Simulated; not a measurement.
Cu Kα1 powder pattern (kinematic, no thermal factors).
```tsv
2θ (°)	relative intensity
15.59	18
23.83	9
25.10	7
28.60	100
33.70	9
39.86	46
41.91	37
42.69	5
44.98	8
46.77	3
48.01	6
48.78	1
49.48	1
51.53	20
54.28	5
54.82	2
59.05	1
59.22	15
64.59	1
65.59	15
65.69	1
66.23	1
66.80	1
68.51	17
70.86	2
70.95	5
71.31	2
72.92	2
75.17	14
76.55	6
78.71	2
80.02	1
80.21	1
81.04	4
85.86	3
85.96	3
```

The pattern is computed from a structure relaxed with the program, DFT PBE, scalar-relativistic, plane waves, PAW. No spin polarisation. Its elements are Lu, Te.

Task: Give the structure.

Result: Lu2Te3.
Space group P-3m1 (No. 164). a = 4.308 Å, b = 4.308 Å, c = 11.361 Å, α = 90.00°, β = 90.00°, γ = 120.00°
```json
{"atom": "Lu", "site": "2d", "symmetry": "3m.", "x": "0.3333", "y": "0.6667", "z": "0.8248"}
{"atom": "Te", "site": "1a", "symmetry": "-3m.", "x": "0.0000", "y": "0.0000", "z": "0.0000"}
{"atom": "Te", "site": "2d", "symmetry": "3m.", "x": "0.3333", "y": "0.6667", "z": "0.3125"}
```

A pattern alone doesn't exclude other cells with like lines; this is the one computed.

The structure comes from a generated guess; another structure or a mixture of phases may lie lower. No dispersion correction is applied, so the spacing between layers, chains or molecules is poorly fixed.

Wall times with 5 atoms in the input, where recorded: PBE cell relaxation, 98 s; PBE single point, 1.8 min. They ran on one thread of Arm Neoverse V2. Launch command: `dft run input.yaml --threads 1 --pin off --max-ram 2560MiB --backend cpu --events-out ev --progress --plain --runs-dir out`. Each time covers all that its run computed. The hosts were shared, so the times are rough. The program was a development build.
